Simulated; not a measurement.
**Calculated ¹⁷O NMR of the central transition for HfH8S2O12**

Cell: a measured structure from the Crystallography Open Database (COD), its atoms then relaxed with PBE in this cell.

Space group Fddd:1 (No. 70); a = 5.4884, b = 11.6086, c = 25.8710 Å.

```csv
site,Wyckoff,site symmetry,x,y,z
Hf,8a,222,0.2500,0.2500,0.2500
H3,32h,1,0.5085,0.7689,0.3503
H11,32h,1,0.4359,0.3785,0.8169
S,16g,..2,0.5000,0.5000,0.3069
O23,32h,1,0.0318,0.3063,0.3159
O31,32h,1,0.7194,0.4796,0.3391
O39,32h,1,0.5309,0.6020,0.2724
```

One atom of each set is listed; the run and its k-mesh use a cell of 46 atoms with edges of 14.18, 13.22, 6.42 Å.

Level of theory: DFT, r2SCAN, plane waves and PAW, scalar-relativistic, 500 eV cutoff, Γ-centred 4×4×4 k-points, Fermi–Dirac smearing 0.02 eV.

¹⁷O has I = 5/2 and Q = -25.58 mb (Pyykkö 2018); at 21.1 T its Larmor frequency is ν₀ = 121.8 MHz. Only the quadrupole interaction is simulated: positions count from each site's isotropic chemical shift, and J coupling is left out, as are shift anisotropy and dipolar coupling, which fast spinning averages.

Task: What does the ¹⁷O spectrum (fast magic-angle spinning) show for each site?

Result: 

```
site                                first shell  C_Q (MHz)     η  P_Q (MHz)  δ_QIS (ppm)  breadth (kHz)
 O23         2 H at 0.99–1.00 Å, 1 Hf at 2.18 Å       9.09  0.45       9.39        -35.7           10.1
 O31     1 S at 1.48 Å; also 2 H at 1.65–1.77 Å      -8.70  0.18       8.75        -30.9           8.48
 O39  1 S at 1.49 Å, 1 Hf at 2.18 Å, angle 148°      -9.45  0.18       9.49        -36.4           9.98
```

δ_QIS = −(ν_Q²/30ν₀²)[I(I+1) − 3/4](1 + η²/3) × 10⁶ ppm with ν_Q = 3|C_Q|/[2I(2I−1)]; it falls as 1/B₀² in ppm, and the breadth as 1/B₀ in kHz.

At O23 V_zz stands upright on the plane through its three neighbours (within 1°). At O31 V_zz points along its bond to S (within 2°). At O39 V_zz points along the shorter of its two bonds, to S (within 4°).

The largest force is 0.7 eV/Å, so the atoms aren't at the calculated equilibrium and relaxing them would move these values. Without spin–orbit coupling the gradients at and beside Hf can be off by some per cent, at some sites by more. The entry's hydrogen positions were far off; the other atoms hardly move on relaxation.

Hardware: 1 thread of Arm Neoverse V2 (aarch64; 8 cores open to the job, memory cap 3.0 GiB, no GPU), a shared host with a load of 0.3 a core. Wall time 4.8 min, CPU time 4.8 min, peak memory 2.2 GiB.
